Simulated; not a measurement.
# NiBi (zincblende): other levels of theory at one geometry

An exercise on one series of results from a longer session: the logs are not shown, and one member is left open.

Program: an electronic-structure code. Level of theory: DFT at several levels, plane waves, PAW. These are calculated values, not measurements.

## The structure to begin with

Symmetry: F-43m, No. 216, cubic system. Conventional cell: a = 5.913 Å, b = 5.913 Å, c = 5.913 Å, α = 90.00°, β = 90.00°, γ = 90.00°. Ni (site symmetry -43m) has 4 Bi at 2.56 Å in its first shell of neighbours. Bi (site symmetry -43m) has 4 Ni at 2.56 Å in its first shell of neighbours.

Coordinates:

```cif
data_structure
_symmetry_space_group_name_H-M 'F-43m'
_symmetry_Int_Tables_number 216
_cell_length_a 5.9126
_cell_length_b 5.9126
_cell_length_c 5.9126
_cell_angle_alpha 90.000
_cell_angle_beta 90.000
_cell_angle_gamma 90.000
_cell_volume 206.69
loop_
_atom_site_label
_atom_site_type_symbol
_atom_site_symmetry_multiplicity
_atom_site_Wyckoff_symbol
_atom_site_fract_x
_atom_site_fract_y
_atom_site_fract_z
_atom_site_occupancy
Ni1 Ni 4 a 0.00000 0.00000 0.00000 1
Bi1 Bi 4 d 0.25000 0.25000 0.75000 1
```

This cell comes from an earlier session at PBE: 25.837 Å³/atom at 0.02 GPa, on a 12×12×12 mesh, a metal on this mesh, no moment left.

Levels to run: PBE+SOC, moments along [001]; r²SCAN; PBEsol; LDA. Hardware: 2 threads of Arm Neoverse V2, shared host.

Set-up of the first run:

input.yaml reads:

```yaml
crystal:
  lattice:
    - [0.0, 2.9562768505, 2.9562768505]
    - [2.9562768505, 0.0, 2.9562768505]
    - [2.9562768505, 2.9562768505, 0.0]
  atoms:
    - { symbol: Ni, position: [0.0, 0.0, 0.0], spin: 0.8, spin_axis: [0.0, 0.0, 1.0] }
    - { symbol: Bi, position: [0.25, 0.25, 0.25] }
basis:
  ecutwfc: 420
  ecutrho_ratio: 4
kpoints:
  mp_grid: { grid: [12, 12, 12] }
hamiltonian:
  xc: pbe
scf:
  occupations: { method: gaussian, width: 0.05 }
output:
  forces: true
  stress: true
  eigenvalues: true
  populations: true
  dos: { projected: true, de: 0.02 }
  write_density: true
  write_potential: true
  elf: true
  volumetric_format: npy
magnetization:
  noncollinear: true
  spin_orbit: true
```

On the command line:

```bash
$ dft run input.yaml --threads 2 --pin off --max-ram 2662MiB --backend cpu --events-out ev --progress --plain --runs-dir out
```

Steps of the session up to this table: PBE+SOC, moments along [001]; r²SCAN; PBEsol; LDA.

One table of the session follows, with a row left open; its other results are not shown here.

| level | pressure (GPa) |
| --- | --- |
| PBE | 0.0 |
| LDA | -5.6 |
| PBEsol | -3.4 |
| PBE+SOC, moments along [001] | 0.3 |
| r²SCAN | ? |

Q: Estimate the row for r²SCAN from the others.

The run gave: pressure (GPa): -2.2. In the column «pressure (GPa)» it lies between PBEsol (-3.4) and PBE (0.0).

Total energies of different levels have different zeros and can't be compared.

To keep in mind: Warnings in the runs' records: seeded moment not kept, stress scf threshold loose, stability check not made.

Run times: 5 timed runs behind this (inputs of 2 atoms) needed 9.5 s to 3.3 min of wall time each (median 47 s), on 2 threads of Arm Neoverse V2. Of these: PBEsol single point, 9.5 s; LDA single point, 9.8 s; r2SCAN single point, 47 s; PBE single point with spin-orbit coupling, 3.3 min. Each time covers all that its run computed. The machines were shared, and the program was a development build.
